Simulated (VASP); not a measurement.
Here is a VASP 6.6.1 calculation.

Contents of INCAR:

```
PREC = Accurate
ENCUT = 600
EDIFF = 1E-7
ISMEAR = 0
SIGMA = 0.03
LREAL = F
LASPH = T
NELM = 80
ALGO = Normal
ISIF = 3
LWAVE = F
LCHARG = F
GGA = CA
IBRION = 2
NSW = 90
EDIFFG = -0.005
PSTRESS = 307.0
KPAR = 4
```

The input KPOINTS:

```
Automatic mesh
0
Gamma
  8 8 4
```

POSCAR

```
GaP                                     
1.0
    2.4430886408     -2.3341124875      0.0115942577
    2.4430886408      2.3341124875      0.0115942577
   -2.0325468060      0.0000000000      9.0847643212
  Ga              P             
     4     4
Direct
     0.0473080172979213    0.0473080172979213    0.3679943604099715
     0.9526919827020788    0.9526919827020788    0.6320056395900283
     0.2455516388198411    0.2455516388198411    0.1194372972957202
     0.7544483611801590    0.7544483611801590    0.8805627027042798
     0.5532751401466364    0.5532751401466364    0.3908607040696044
     0.4467248598533637    0.4467248598533637    0.6091392959303956
     0.7459013068718698    0.7459013068718698    0.1349560199847587
     0.2540986931281306    0.2540986931281306    0.8650439800152413
```

Potentials or basis: VASP PAW LDA potentials, release 64 (Ga_d, P).

Command:

```console
$ cat potpaw_LDA.64/Ga_d/POTCAR potpaw_LDA.64/P/POTCAR > POTCAR
$ mpirun -np 4 vasp_std > vasp.out
```

(1) What does it give for the relaxed volume?

(2) Estimate the band gap on the k mesh.

(3) Predict the relaxed cell.

Answers

(1) 12.96 Å³/atom.

(2) none (metal or under the smearing width).

(3) a = 3.379 Å, b = 3.379 Å, c = 9.304 Å, α = 98.85°, β = 98.85°, γ = 87.39°.

Caveat: the cell is relaxed towards a set pressure, so the enthalpy falls and the energy may rise.

Cost: the LDA cell relaxation behind this (8 atoms in its input) needed 5.8 min on 4 MPI ranks of Intel Xeon Platinum 8559C (Emerald Rapids). The host was shared with other jobs.
